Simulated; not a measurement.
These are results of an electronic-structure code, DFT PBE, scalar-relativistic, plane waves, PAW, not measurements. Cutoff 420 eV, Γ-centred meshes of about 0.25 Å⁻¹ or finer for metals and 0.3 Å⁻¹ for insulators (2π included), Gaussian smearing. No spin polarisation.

This relaxed Cd₃SnS₄ cell comes from a structure search over trial cells.

```cif
data_structure
_symmetry_space_group_name_H-M 'P 1'
_symmetry_Int_Tables_number 1
_cell_length_a 7.4244
_cell_length_b 7.4244
_cell_length_c 7.4244
_cell_angle_alpha 131.594
_cell_angle_beta 131.594
_cell_angle_gamma 70.870
_cell_volume 224.17
loop_
_atom_site_label
_atom_site_type_symbol
_atom_site_fract_x
_atom_site_fract_y
_atom_site_fract_z
_atom_site_occupancy
Cd1 Cd 0.25000 0.75000 0.50000 1
Cd2 Cd 0.50000 0.50000 0.00000 1
Cd3 Cd 0.75000 0.25000 0.50000 1
Sn1 Sn 0.00000 0.00000 0.00000 1
S1 S 0.13389 0.13389 0.53229 1
S2 S 0.60160 0.60160 0.46771 1
S3 S 0.39840 0.86611 0.00000 1
S4 S 0.86611 0.39840 0.00000 1
```

Problem. Is this structure dynamically stable?

Solution. As far as tested, yes. The phonons at Γ show no imaginary mode. After random moves of the atoms it relaxes back. Other q points weren't tested. The optical modes at Γ run from 48 to 263 cm⁻¹ without the long-range field that lifts LO modes in polar insulators. Around Cd on a site of symmetry -4 lie 4 S at 2.58 Å; Cd on a site of symmetry -42m is surrounded by 4 S at 2.57 Å; around Sn lie 4 S at 2.79 Å; S has 3 Cd at 2.57–2.58 Å and 1 Sn at 2.79 Å.

Wall-clock times, where recorded: PBE cell relaxation (8 atoms), 4.5 min on one thread; PBE phonon run, 30 min on 3 threads. They ran on Intel Xeon at 2.5 GHz (Skylake/Cascade Lake). Launch command of the longer: `dft run input.yaml --threads 3 --pin off --max-ram 7680MiB --backend cpu --events-out ev --progress --plain --runs-dir out`. The times give a sense of scale, and aren't a controlled comparison. The hosts were shared with other jobs. The program was a development build.
